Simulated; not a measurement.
TiTe:

```
Ti Te
1.0
     0.00000    3.31060    3.31060
     3.31060    0.00000    3.31060
     3.31060    3.31060    0.00000
Ti Te
1 1
Direct
  0.00000 0.00000 0.00000
  0.25000 0.25000 0.25000
```

The cell comes from a database or a generator and needn't be the stable form of this composition.

- Program: an electronic-structure code
- Task: single point
- Functional: PBE
- Potentials or basis: all-electron LAPW, scalar-relativistic
- Cutoff: 219 eV (chosen from the basis error)
- Basis error allowed: 0.001 eV/atom
- k mesh: 7 × 7 × 7
- Occupations: fermi-dirac, width 0.05 eV
- Spin: no spin polarisation

On this cell: pressure -6.2 GPa; largest force zero by symmetry; band gap on the k mesh none (metal or under the smearing width).

The same run follows on a disturbed copy (atoms moved at random, drawn with an rms of 0.05 Å):

```
Ti Te
1.0
     0.00000    3.31060    3.31060
     3.31060    0.00000    3.31060
     3.31060    3.31060    0.00000
Ti Te
1 1
Direct
  0.00225 0.99972 0.00133
  0.24334 0.24274 0.26456
```

**Question.** What changes?

**Answer.** The energy (extrapolated to zero smearing) moves by +3.2 meV/atom; pressure -6.2 GPa; largest force 0.224 eV/Å; band gap on the k mesh none (metal or under the smearing width).

Forces on the atoms (eV/Å):
```
Ti   0.085  0.066 -0.196
Te  -0.085 -0.066  0.196
```

Stress tensor (GPa, compression positive):
```
-6.18  0.55 -0.18
 0.55 -6.18 -0.23
-0.18 -0.23 -6.21
```

Run times: of two timed runs behind this (PBE single point; inputs of 2 atoms), the shorter took 13 s of wall time and the longer 1.7 min, on one thread of Arm Neoverse V1. Launch command: `dft run input.yaml --threads 1 --pin off --max-ram 3072MiB --backend cpu --events-out ev --progress --plain --runs-dir out`. The hosts were shared, and the program was a development build.
